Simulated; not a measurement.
# Se started on a N site next to Se started on a N site in wurtzite GaN, 96 atoms, charge 0

All numbers come from an electronic-structure code (PAW, plane waves, no spin–orbit coupling) at the single k point (¼, ¼, ¼) without its symmetry partners. The atoms were relaxed with PBEsol in a fixed cell; other functionals are single points on those atoms unless said otherwise. The valence top and gap of the host come from its small cell on a dense mesh, with the band extrema sought between the mesh points, lined up by the mean potential, PBEsol gap 1.87 eV, r²SCAN gap 2.35 eV.

Cell: a = 9.548 Å, b = 11.025 Å, c = 10.371 Å, α = 90.00°, β = 90.00°, γ = 90.00°.

Nearest atoms after relaxation, from the placed atom (for vacancies from the middle of the vacant sites): Ga at 2.32 Å, Ga at 2.32 Å, Ga at 2.32 Å, Ga at 2.35 Å, Ga at 3.13 Å, N at 3.22 Å, N at 3.22 Å, N at 3.24 Å.

Chemical potentials μ are those of reference phases of the elements at zero temperature by the same functional (the usual solids, diamond for C, grey Sn, and the molecules H2, N2, O2, F2, Cl2, Br2 and S8).

| functional | E(defect) − E(host) − Σ nμ + q·E_VBM (eV) | monopole (eV) | alignment (eV) | formation energy at E_F = VBM (eV) | moment (μB) | wall time, shared host |
| --- | --- | --- | --- | --- | --- | --- |
| PBEsol | 7.43 | 0.00 | 0.00 | 7.43 | 0 (no spin) | 6 s on NVIDIA GB200 (relaxation) |
| r²SCAN | 8.19 | 0.00 | 0.00 | 8.19 | 0 (no spin) | 5.6 s on NVIDIA GB200 |

r²SCAN one-electron levels near the gap (the ten most localised at most), from the host's valence top:

```csv
level (eV),spin,filling,atoms sharing it,element of the atom with most weight
-0.14,both,2.00,62.9,spread
-0.03,both,2.00,62.9,spread
```

All elements are taken at their own reference at once; growth conditions shift these energies, within the limits that competing phases set.

One k point and a cell of this size can leave errors of several tenths of an eV in such numbers.
